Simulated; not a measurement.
This is a one-shot G0W0 calculation with a PAW code on Zn2TeS, ordered on the wurtzite lattice (P3m1) with 4 atoms a cell; the level of theory is G0W0@PBE with 155 empty bands, a screening cutoff of 80 eV and a 6×6×2 mesh. The cell was relaxed beforehand with r2SCAN.

Input file:
```yaml
crystal:
  lattice:
    - [4.0696257497, 0.0, 0.0]
    - [-2.0348128749, 3.5243992832, 0.0]
    - [0.0, 0.0, 6.685220692]
  atoms:
    - { symbol: S, position: [0.6666666667, 0.3333333333, 0.0012969112] }
    - { symbol: Te, position: [0.3333333333, 0.6666666667, 0.4955578742] }
    - { symbol: Zn, position: [0.6666666667, 0.3333333333, 0.6531871409] }
    - { symbol: Zn, position: [0.3333333333, 0.6666666667, 0.0999580737] }
kpoints:
  mp_grid: { grid: [6, 6, 2] }
hamiltonian:
  xc: pbe
scf:
  occupations: { method: fixed }
gw:
  n_empty_bands: 155
  ecut_chi: 80
  qp_bands: [v2, c2]
  qp_kpoints: band_edges
  screening: { model: contour_deformation }
```

Command: `dft run input.yaml --threads 2 --pin off --max-ram 3686MiB --backend cpu --events-out ev --progress --plain --runs-dir out`. It took 96 s on 2 threads of Arm Neoverse V1, on a shared host; peak host memory 0.58 GiB.

Abridged output:
```
Pseudopotential: S, paw, valence charge 6, recommended cutoff 420 eV (normal)
Pseudopotential: Te, paw, valence charge 16, recommended cutoff 420 eV (normal)
Pseudopotential: Zn, paw, valence charge 12, recommended cutoff 420 eV (normal)
Functional definition: PBE
Crystal: 4 atoms, lattice volume = 95.886 Å³
Basis set: ecut = 420 eV, 1859 PW (Γ)
Bands: 28, of which v1, the nominal top of the filled ones, is band 23 counted from 1 (22 counted from 0)
Symmetry: 6 space group operations
Space group: P3m1 (ITA 156)
k-points: 14 of 72 (time reversal used)
SCF iter   1: HF=-14522.316124 eV  Δρ=9.19e-4  dr2=2.29e-3
preconditioner: auto → Resta (q_TF=auto, 2.414 Å⁻¹)  ε∞=5.8  [insulator: Δε(μ)=0.355 eV  ℏωp=22.8 eV]
SCF iter   2: HF=-14522.315461 eV  Δρ=5.52e-4  dr2=8.17e-4
SCF iter   3: HF=-14522.315396 eV  Δρ=4.21e-4  dr2=2.08e-4
SCF iter   4: HF=-14522.315326 eV  Δρ=1.73e-4  dr2=5.32e-5
SCF iter   5: HF=-14522.315315 eV  Δρ=7.33e-5  dr2=1.36e-5
SCF iter   6: HF=-14522.315313 eV  Δρ=2.55e-5  dr2=1.16e-6
SCF iter   7: HF=-14522.315314 eV  Δρ=1.24e-5  dr2=1.02e-7
SCF iter   8: HF=-14522.315314 eV  Δρ=8.79e-6  dr2=5.09e-8
SCF 1 converged in 8 iterations: F = -14522.315314 eV  dr2 = 5.09e-8
Free energy (F): -14522.315314 eV
Fermi energy:    7.175292 eV
--- Per-component energies (eV) ---
  E_band       = -261.820387
  E_kinetic    = 549.586689
  E_local      = -5451.849256
  E_nonlocal   = 946.731934
  E_hartree    = 2584.545326
  E_xc         = -495.458354
  E_vxc        = -295.104043
  E_paw        = -8919.329666
  E_vpaw       = -1180.262247
  E_ewald      = -3736.541067
--- Band table (eV; the first three rows and the last of 14) ---
  k-point 0: bands = […, 1.2646, 5.0587, 5.0587, 6.2435, 7.1753, 7.1753, 7.4798, 9.6176, 11.7687, 11.7687, …]
  k-point 1: bands = […, 3.2912, 3.5241, 5.1358, 5.1358, 7.0378, 7.0378, 8.5128, 10.3223, 11.9625, 12.1600, …]
  k-point 2: bands = […, 1.4768, 3.9601, 4.7658, 5.4900, 6.0508, 6.8255, 8.5477, 10.3519, 11.5190, 12.1926, …]
  k-point 13: bands = […, 1.5113, 1.8432, 3.1096, 3.9227, 4.7519, 5.5808, 9.9463, 10.1170, 11.5855, 12.0698, …]
--- G₀W₀: contour deformation, 8 samples at zero and on the imaginary axis and 1 off it, 72 q-points, 155 empty bands' worth ---
    ik  band        ε_KS         Σx   Σc(E_QP)       V_xc       Z   E_QP_lin       E_QP  E_QP is
     0    22      7.1753   -19.0379     1.5995   -16.8946  0.7018     6.7269     6.6315  root ?
     0    23      7.1753   -19.0379     1.5995   -16.8946  0.7018     6.7269     6.6315  root ?
     0    24      7.4798    -9.4336    -3.6470   -13.3608  0.7105     7.8229     7.7599  root ?
     0    25      9.6176    -9.3655    -3.8754   -13.7928  0.7136    10.0754    10.1695  root ?
     1    22      7.0378   -18.5428     1.5908   -16.3880  0.7021     6.5733     6.4738  root ?
     1    23      7.0378   -18.5428     1.5908   -16.3880  0.7021     6.5733     6.4738  root ?
     1    24      8.5128    -8.5798    -3.7878   -12.9014  0.7063     8.9258     9.0466  root ?
     1    25     10.3223    -9.1536    -3.8380   -13.5252  0.7124    10.7335    10.8560  root ?
     2    22      6.0508   -20.2422     2.1900   -17.4180  0.6885     5.5550     5.4165  root ?
     2    23      6.8255   -18.8342     1.6823   -16.5498  0.6992     6.3518     6.2234  root ?
     2    24      8.5477   -10.0190    -3.4920   -14.0393  0.7022     8.9244     9.0760  root ?
     2    25     10.3519    -8.7333    -3.9030   -13.1687  0.7067    10.7567    10.8842  root ?
     3    22      5.6745   -18.0286     1.9465   -15.3948  0.6905     5.1333     4.9872  root ?
     3    23      6.6180   -18.1318     1.6511   -15.8419  0.6993     6.1214     5.9791  root ?
     3    24      9.3455    -9.0858    -3.9652   -13.6671  0.6984     9.8271     9.9616  root ?
     3    25     10.7499    -8.3672    -4.0746   -12.7173  0.7059    11.0823    11.0253  root ?
     4    22      5.3615   -19.0839     2.2479   -16.1467  0.6854     4.8169     4.6721  root ?
     4    23      6.2566   -18.5383     1.8747   -16.0067  0.6945     5.7440     5.5997  root ?
     4    24      9.2008    -8.5442    -3.9251   -12.7476  0.7044     9.5392     9.4790  root ?
     4    25     10.0711    -8.8817    -3.9955   -13.1659  0.7065    10.4374    10.3598  root ?
     5    22      5.0350   -18.3465     2.2053   -15.4166  0.6848     4.4559     4.3105  root ?
     5    23      5.9640   -17.6522     1.8481   -15.1149  0.6941     5.4218     5.2748  root ?
     5    24      9.3639    -8.0832    -3.9727   -12.3248  0.7066     9.6833     9.6329  root ?
     5    25      9.8214    -8.5948    -3.8125   -12.6565  0.7097    10.1063    10.0705  root
     6    22      4.7875   -18.2323     2.3260   -15.1638  0.6822     4.1898     4.0451  root ?
     6    23      6.0137   -18.3908     1.9564   -15.7622  0.6923     5.4870     5.3414  root ?
     6    24      9.1539    -8.1433    -3.7973   -12.1750  0.7082     9.4166     9.3883  root
     6    25     10.0087    -9.0577    -3.7995   -13.3879  0.7051    10.4033    10.5394  root ?
     7    22      5.2259   -18.2685     2.0910   -15.4776  0.6875     4.6715     4.5259  root ?
     7    23      5.6911   -17.4496     1.9304   -14.8144  0.6916     5.1332     4.9863  root ?
     7    24      9.0550    -7.8344    -3.7451   -11.7798  0.7114     9.2719     9.2553  root
     7    25      9.4373    -9.0256    -3.8252   -13.1234  0.7092     9.7640     9.7099  root ?
    13    22      4.7519   -19.3295     2.6973   -15.9671  0.6742     4.2256     4.0866  root ?
    13    23      5.5808   -18.3843     2.0139   -15.6924  0.6903     5.0481     4.9028  root ?
    13    24      9.9463    -8.3734    -4.0192   -12.6591  0.7056    10.2607    10.2127  root
    13    25     10.1170    -8.7599    -4.0131   -13.3078  0.7022    10.5362    10.6517  root ?
```

The rows of the band table are 0: (0, 0, 0) = Γ, 1: (0, 0, -1/2), 2: (0, 1/6, 0), 13: (1/3, 1/3, -1/2).

The points are ik 0 = (0, 0, 0) (Γ), ik 1 = (0, 0, -1/2), ik 2 = (0, 1/6, 0), ik 3 = (0, 1/6, -1/2), ik 4 = (0, 1/3, 0), ik 5 = (0, 1/3, -1/2), ik 6 = (0, -1/2, 0), ik 7 = (0, -1/2, -1/2), ik 13 = (1/3, 1/3, -1/2); band 23 is the last filled one.

A quasiparticle level at a band edge is marked as doubtful, so no gap is read from this run. G0W0 values are finite-basis, finite-mesh values.

All values are calculated for a non-magnetic cell, which may be hypothetical.

Spin-orbit coupling is left out, which matters wherever the heavy atoms make up the band edges.

For so narrow a gap this mesh doesn't settle the screening, and the bands and cutoff are finite.

With a shallow d shell on the cation, G0W0 converges slowly in bands and cutoff, so these values are in doubt.
